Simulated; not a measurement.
Method: DFT PBE, scalar-relativistic, plane waves, PAW. Several structures of Sc3S were relaxed, and the powder pattern of one of them was computed from 10° to 70° in 2θ (λ = 1.5406 Å; lines under 1 % are left out).

Cu Kα1 powder pattern (kinematic, no thermal factors).
```
2θ (°)  relative intensity
 25.23                   3
 33.91                  25
 37.97                  24
 39.01                 100
 51.81                  13
 60.68                  16
 69.29                  15
```

Question: Which structure gives it?
A.

Space group P6_3/mmc (No. 194). a = 6.100 Å, b = 6.100 Å, c = 4.736 Å, α = 90.00°, β = 90.00°, γ = 120.00°
```csv
atom,site,symmetry,x,y,z
Sc,6h,mm2,0.8277,0.6554,0.2500
S,2c,-6m2,0.3333,0.6667,0.2500
```

B.

Space group I4/mmm (No. 139). a = 4.050 Å, b = 4.050 Å, c = 9.810 Å, α = 90.00°, β = 90.00°, γ = 90.00°
| atom | site | symmetry | x | y | z |
| --- | --- | --- | --- | --- | --- |
| Sc | 2b | 4/mmm | 0.5000 | 0.5000 | 0.0000 |
| Sc | 4d | -4m2 | 0.5000 | 0.0000 | 0.2500 |
| S | 2a | 4/mmm | 0.0000 | 0.0000 | 0.0000 |

C.

Space group P-3m1 (No. 164). a = 3.485 Å, b = 3.485 Å, c = 8.381 Å, α = 90.00°, β = 90.00°, γ = 120.00°
```csv
atom,site,symmetry,x,y,z
Sc,2d,3m.,0.3333,0.6667,0.8160
Sc,1b,-3m.,0.0000,0.0000,0.5000
S,1a,-3m.,0.0000,0.0000,0.0000
```

Answer: A. Its strongest line, at 2θ = 39.01°, has d = λ/(2 sin θ) = 2.307 Å and is the (2 0 1) reflection of the conventional P6_3/mmc cell with a = 6.100 Å, c = 4.736 Å. The others have their strongest lines at 36.3° (B); 36.7° (C).

The cells needn't be stable.
